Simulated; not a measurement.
# MgIn2S4, a strained cell with displaced atoms

```
CELL_PARAMETERS angstrom
-0.03107 5.27351 5.07203
5.02932 0.11125 4.92972
5.26200 5.36388 -0.12144
ATOMIC_POSITIONS crystal
Mg 0.03556 0.98832 0.05788
Mg 0.20351 0.27411 0.21757
In 0.67481 0.61820 0.57689
In 0.16157 0.61545 0.61618
In 0.59541 0.61461 0.12038
In 0.59256 0.12405 0.61754
S 0.43263 0.34758 0.34761
S 0.39315 0.85307 0.85215
S 0.39324 0.38903 0.85322
S 0.87038 0.39561 0.86622
S 0.88370 0.40190 0.34152
S 0.89694 0.86399 0.85385
S 0.40334 0.85803 0.40569
S 0.87692 0.87156 0.36092
```

The numbers come from plane-wave PAW DFT: PBE, no spin polarisation, 420 eV, 3×3×3 (shifted by 0.5, 0.5, 0 steps) k points, fermi-dirac occupations (width 0.1 eV). Nothing was relaxed.

- Contacts: Mg–S at 1.91 Å: least valence density 0.68 e/Å³ and ELF 0.29 there. In–S at 2.20 Å: least valence density 0.77 e/Å³ and ELF 0.34 there. Both are smooth PAW fields, read partly inside the augmentation spheres.
- Charges: Bader charges in e: Mg +1.62, In +1.31 to +1.41, S -1.19 to -0.95. In the mean Mg gives up most and S takes most.
- Formation energy: -0.26 eV an atom against the elements' usual phases (free molecules for gases, crystals otherwise, with no correction for O₂ or N₂), so it is bound against them; other compounds may still compete. Relaxing would lower it.
- Electronic structure: The gap on the k mesh is 1.04 eV; the mesh may miss the band edges, so the true gap of this level can be smaller.

Origin: a strained cell with displaced atoms, so it need not be a known compound. Caveats: an odd or shifted mesh can miss the band edges, so this level's true gap may be smaller; atoms or cell far from equilibrium.

The run behind this (14 atoms in its input) needed 3.1 min on 2 threads (processor not recorded). The program was a development build.
